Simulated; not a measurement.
# B started on a Si site next to an O vacancy in α-quartz SiO2, 71 atoms, charge 0

All numbers come from an electronic-structure code (PAW, plane waves, no spin–orbit coupling) at the single k point (¼, ¼, ¼) without its symmetry partners. The atoms were relaxed with PBEsol in a fixed cell; other functionals are single points on those atoms unless said otherwise. The valence top and gap of the host come from its small cell on a dense mesh, with the band extrema sought between the mesh points, lined up by the mean potential, PBEsol gap 5.72 eV, HSE06 gap 7.67 eV.

Cell: a = 9.902 Å, b = 9.902 Å, c = 10.886 Å, α = 90.00°, β = 90.00°, γ = 120.00°.

Nearest atoms after relaxation, from the placed atom (for vacancies from the middle of the vacant sites): O at 1.37 Å, O at 1.37 Å, O at 1.38 Å, Si at 2.84 Å, Si at 2.86 Å, Si at 2.93 Å, O at 3.09 Å, O at 3.50 Å.

Chemical potentials μ are those of reference phases of the elements at zero temperature by the same functional (the usual solids, diamond for C, grey Sn, and the molecules H2, N2, O2, F2, Cl2, Br2 and S8).

| functional | E(defect) − E(host) − Σ nμ + q·E_VBM (eV) | monopole (eV) | alignment (eV) | formation energy at E_F = VBM (eV) | moment (μB) | wall time, shared host |
| --- | --- | --- | --- | --- | --- | --- |
| PBEsol | 6.93 | 0.00 | 0.00 | 6.93 | 1.0 | 6.4 min on 7 threads of Neoverse-V2 (relaxation) |
| HSE06 | 7.08 | 0.00 | 0.00 | 7.08 | 1.0 | 11 min on 7 threads of Neoverse-V2 |

HSE06 one-electron levels near the gap (the ten most localised at most), from the host's valence top:

```csv
level (eV),spin,filling,atoms sharing it,element of the atom with most weight
-0.30,down,1.00,36.5,spread
-0.25,up,1.00,35.6,spread
-0.11,up,1.00,33.0,spread
-0.10,down,1.00,33.3,spread
-0.10,up,1.00,36.0,spread
-0.09,down,1.00,36.1,spread
-0.01,up,1.00,18.3,O
-0.01,down,1.00,18.6,O
2.67,up,1.00,2.5,Si
6.12,down,0.00,2.8,Si
```

All elements are taken at their own reference at once; growth conditions shift these energies, within the limits that competing phases set.

One k point and a cell of this size can leave errors of several tenths of an eV in such numbers.
